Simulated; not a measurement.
The calculation used DFT PBE, scalar-relativistic, plane waves, PAW. All cells share a 420 eV cutoff and Γ-centred k meshes spaced at most about 0.3 Å⁻¹ (about 0.25 or finer for metals, 2π included). No spin polarisation.

These are static total energies at zero pressure.

Two relaxed structures of Ta5TiN6:

A.

```cif
data_structure
_symmetry_space_group_name_H-M 'P4/mmm'
_symmetry_Int_Tables_number 123
_cell_length_a 3.1090
_cell_length_b 3.1090
_cell_length_c 13.1629
_cell_angle_alpha 90.000
_cell_angle_beta 90.000
_cell_angle_gamma 90.000
_cell_volume 127.23
loop_
_atom_site_label
_atom_site_type_symbol
_atom_site_symmetry_multiplicity
_atom_site_Wyckoff_symbol
_atom_site_fract_x
_atom_site_fract_y
_atom_site_fract_z
_atom_site_occupancy
Ti1 Ti 1 d 0.50000 0.50000 0.50000 1
Ta1 Ta 1 a 0.00000 0.00000 0.00000 1
Ta2 Ta 2 h 0.50000 0.50000 0.16832 1
Ta3 Ta 2 g 0.00000 0.00000 0.33911 1
N1 N 2 g 0.00000 0.00000 0.83163 1
N2 N 1 c 0.50000 0.50000 0.00000 1
N3 N 2 h 0.50000 0.50000 0.33623 1
N4 N 1 b 0.00000 0.00000 0.50000 1
```

B.

```cif
data_structure
_symmetry_space_group_name_H-M 'P6/mmm'
_symmetry_Int_Tables_number 191
_cell_length_a 5.2559
_cell_length_b 5.2559
_cell_length_c 5.8536
_cell_angle_alpha 90.000
_cell_angle_beta 90.000
_cell_angle_gamma 120.000
_cell_volume 140.04
loop_
_atom_site_label
_atom_site_type_symbol
_atom_site_symmetry_multiplicity
_atom_site_Wyckoff_symbol
_atom_site_fract_x
_atom_site_fract_y
_atom_site_fract_z
_atom_site_occupancy
Ti1 Ti 1 a 0.00000 0.00000 0.00000 1
Ta1 Ta 1 b 0.00000 0.00000 0.50000 1
Ta2 Ta 4 h 0.33333 0.66667 0.24808 1
N1 N 3 f 0.50000 0.00000 0.00000 1
N2 N 3 g 0.50000 0.00000 0.50000 1
```

Question: Which would you expect to be lower, and how large is the difference?

Answer: A is lower, by 203 meV/atom. A has Ti and Ta ordered on rock salt sites, space group P4/mmm (No. 123), 10.6 Å³/atom and no gap on its mesh; B has space group P6/mmm (No. 191), 11.7 Å³/atom and no gap. The denser one is the lower, and pressure would at first widen the difference. In A, around Ti lie 6 N at 2.16–2.20 Å and 8 Ta at 3.05 Å; Ta on a site of symmetry 4/mmm is surrounded by 6 N at 2.20–2.22 Å and 12 Ta at 3.11–3.12 Å; N on a site of symmetry 4mm is surrounded by 6 Ta at 2.20–2.25 Å; 5 more sites not described. In B, Ti has 6 N at 2.63 Å, 2 Ta at 2.93 Å and 12 Ta at 3.36 Å; Ta on a site of symmetry 6/mmm is surrounded by 6 N at 2.63 Å and 2 Ti at 2.93 Å; around N on its first site lie 4 Ta at 2.10 Å, 2 Ti at 2.63 Å and 4 N at 2.63 Å; 2 more sites not described. Both come from invented guesses.

Spin–orbit coupling, which can matter for Ta, is left out. Cells relaxed within their symmetry can be saddle points.
